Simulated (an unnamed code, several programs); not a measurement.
Ga₂BiP as one 8-atom ordering (Pmn2_1) on the zincblende lattice, relaxed with PBE in the unnamed code (plane waves, PAW): space group Pmn2_1 (No. 31), orthorhombic; conventional cell a = 4.188 Å, b = 8.495 Å, c = 5.949 Å, 26.46 Å³ an atom. Around P lie 4 Ga at 2.38–2.47 Å; around Ga lie 3 P at 2.42–2.47 Å and 1 Bi at 2.78 Å; around Bi lie 4 Ga at 2.72–2.78 Å; around Ga lie 1 P at 2.38 Å and 3 Bi at 2.72–2.77 Å. The cell was then scaled with its shape and fractional coordinates held, which makes it stiffer than a relaxed compression. Spin-unpolarised throughout. Whether this structure exists isn't addressed.

```
V (Å³/atom)  E (meV/atom)
     24.869         17.26
     26.456          0.00
     27.250          3.50
     28.043         13.45
```

Q: Pass a cubic E = c₀ + c₁u + c₂u² + c₃u³, with u = V − 26.654 Å³, through these points.

A: c₀ = 0.20, c₁ = +2.190, c₂ = 5.855, c₃ = -0.4066 (meV and Å³).

Q: Where is the minimum, and what bulk modulus follows?

A: dE/du = 0 at u = -0.184, so V₀ = 26.47 Å³. B = V₀ d²E/dV² = 26.47 × (2c₂ + 6c₃u) = 26.47 × 12.158 = 322 meV/Å³, and 1 meV/Å³ is 0.16022 GPa: 52 GPa. A third-order Birch-Murnaghan fit to all five points gives 26.47 Å³ and 51 GPa.

Q: Predict the energy and the pressure at the withheld volume, 25.662 Å³.

A: With u = -0.992: E ≈ 4.19 meV and P = −dE/dV ≈ +1.70 GPa. The run gives 4.12 meV and, from its stress, +1.69 GPa.

Run times: 5 of the runs behind this (PBE single point; inputs of 8 atoms) took 16 to 19 s of wall time each (median 17 s), on 2 threads of Arm Neoverse V2. Launch command: `dft run input.yaml --threads 2 --pin off --max-ram 3686MiB --backend cpu --events-out ev --progress --plain --runs-dir out`. The hosts were shared, so the times are rough. The unnamed code was a development build.
